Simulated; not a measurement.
Theory: DFT PBE, scalar-relativistic, plane waves, PAW. All cells share a 420 eV cutoff and Γ-centred k meshes spaced at most about 0.3 Å⁻¹ (about 0.25 or finer for metals, 2π included). No spin polarisation.

Each guess is relaxed in cell and atoms at zero pressure, on a coarse mesh first where it starts far from rest and then on a converged one. The steps can't lower the symmetry of the start, but it can rise. Energies are static (0 K, no zero-point motion).

Two unrelaxed guesses for AlAsPd3:

A.

```yaml
crystal:
  lattice:
    - [4.14840, 0.00000, 0.00000]
    - [0.00000, 4.14840, 0.00000]
    - [0.00000, 0.00000, 4.83275]
  atoms:
    - { symbol: Al, position: [0.50000, 0.50000, 0.00000] }
    - { symbol: As, position: [0.50000, 0.50000, 0.50000] }
    - { symbol: Pd, position: [0.00000, 0.00000, 0.00000] }
    - { symbol: Pd, position: [0.50000, 0.00000, 0.50000] }
    - { symbol: Pd, position: [0.00000, 0.50000, 0.50000] }
```

B.

```yaml
crystal:
  lattice:
    - [4.08209, 0.00000, 0.00000]
    - [0.00000, 4.08209, 0.00000]
    - [0.00000, 0.00000, 4.08209]
  atoms:
    - { symbol: Al, position: [0.50000, 0.50000, 0.50000] }
    - { symbol: As, position: [0.00000, 0.00000, 0.00000] }
    - { symbol: Pd, position: [0.00000, 0.50000, 0.50000] }
    - { symbol: Pd, position: [0.50000, 0.00000, 0.50000] }
    - { symbol: Pd, position: [0.50000, 0.50000, 0.00000] }
```

Question: Which guess leads to the lower structure, and by how much?

Answer: B ends lower, by 114 meV/atom. A: P4/mmm at 16.6 Å³/atom → P4/mmm at 19.9 Å³/atom; B: Pm-3m at 13.6 Å³/atom → Pm-3m (antiperovskite type) at 19.0 Å³/atom. Counting Al or Pd atoms around As (for each partner element, those within 1.25 times its shortest distance or 1.15 times the sum of covalent radii, where it is the nearest in units of that sum or under 1.3; the shortest distance is added where it is long for a bond), the end of A has As 6 and the end of B has As 12 from 3.2 Å. End of A. Conventional cell: a = 4.628 Å, c = 4.635 Å. Al has 2 As at 2.32 Å and 12 Pd at 3.27 Å; As is surrounded by 4 Pd at 2.31 Å and 2 Al at 2.32 Å; Pd on a site of symmetry 4/mmm has 4 Al at 3.27 Å and 8 Pd at 3.27 Å; 1 more site not described. End of B. Conventional cell: a = 4.565 Å. Around Al lie 6 Pd at 2.28 Å; As has 12 Pd at 3.23 Å; Pd is surrounded by 2 Al at 2.28 Å, 4 As at 3.23 Å and 8 Pd at 3.23 Å.

Ends held by symmetry can be saddle points. Neither end is the lowest form computed: that has the antiperovskite type, space group Pm-3m (No. 221) and lies 65 meV/atom below the better end. Even the lowest of the cells shown lies +0.20 eV/atom against the elements. Some structure types and database cells were kept out of the candidates from the start, so a known form may be missing.
